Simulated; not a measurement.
## Na2S (antifluorite): gap against strain (uniaxial along [111], other directions held)

Na2S in the antifluorite structure, relaxed with r2SCAN in a plane-wave code, then strained (uniaxial along [111], other directions held; changes of length per length, axes as in the cell below) with the atoms relaxed again within the symmetry that is left. Space group Fm-3m (No. 225), cubic; a = 6.511 Å in the conventional setting, 23.00 Å³ an atom. S has 8 Na at 2.82 Å; Na has 4 S at 2.82 Å. Calculated for a static, non-magnetic cell.

```
CELL_PARAMETERS angstrom
0.00000 3.25543 3.25543
3.25543 0.00000 3.25543
3.25543 3.25543 0.00000
ATOMIC_POSITIONS crystal
S 0.00000 0.00000 0.00000
Na 0.25000 0.25000 0.25000
Na 0.75000 0.75000 0.75000
```

Gaps are the least over each mesh (PBE 8×8×8, r2SCAN 8×8×8, HSE06 6×6×6 when unstrained) and the special points, which keep their unstrained names; stress is the change from the unstrained cell, compression positive.

```tsv
strain (%)	gap, PBE (eV)	gap, r2SCAN (eV)	gap, HSE06 (eV)	edges, HSE06	stress along the strain, r2SCAN (GPa)	energy rise, r2SCAN (meV/atom)
-4.31	2.584	3.142	3.591	Γ	+2.69	8.1
-4.0	2.582	3.139	3.588	Γ	+2.49	6.9
0.0	2.534	3.088	3.526	Γ	0.00	0.0
+1.5	2.470	3.021	3.457	Γ	-0.82	0.9
+3.93	2.368	2.913	3.346	Γ	-1.97	5.8
+5.56	2.297	2.838	3.269	Γ	-2.61	11.1
```

Between zero and the nearest strains the slope of the HSE06 gap against strain is -0.016 eV per percent for negative and -0.046 for positive strain.

The meshes of the hybrids are coarse, so their gaps aren't converged to the digits shown.

Wall times with 3 atoms in the input: PBE single point (6 runs), 1.3 to 3.9 s each; r2SCAN single point (6 runs), 2.9 to 9.8 s each; HSE06 single point (6 runs), 35 s to 2.3 min each. They ran on 2 to 4 threads of Arm Neoverse N1 or Arm Neoverse V1 (where recorded). The times give a sense of scale, and aren't a controlled comparison. Some hosts were shared with other jobs. The program was a development build.
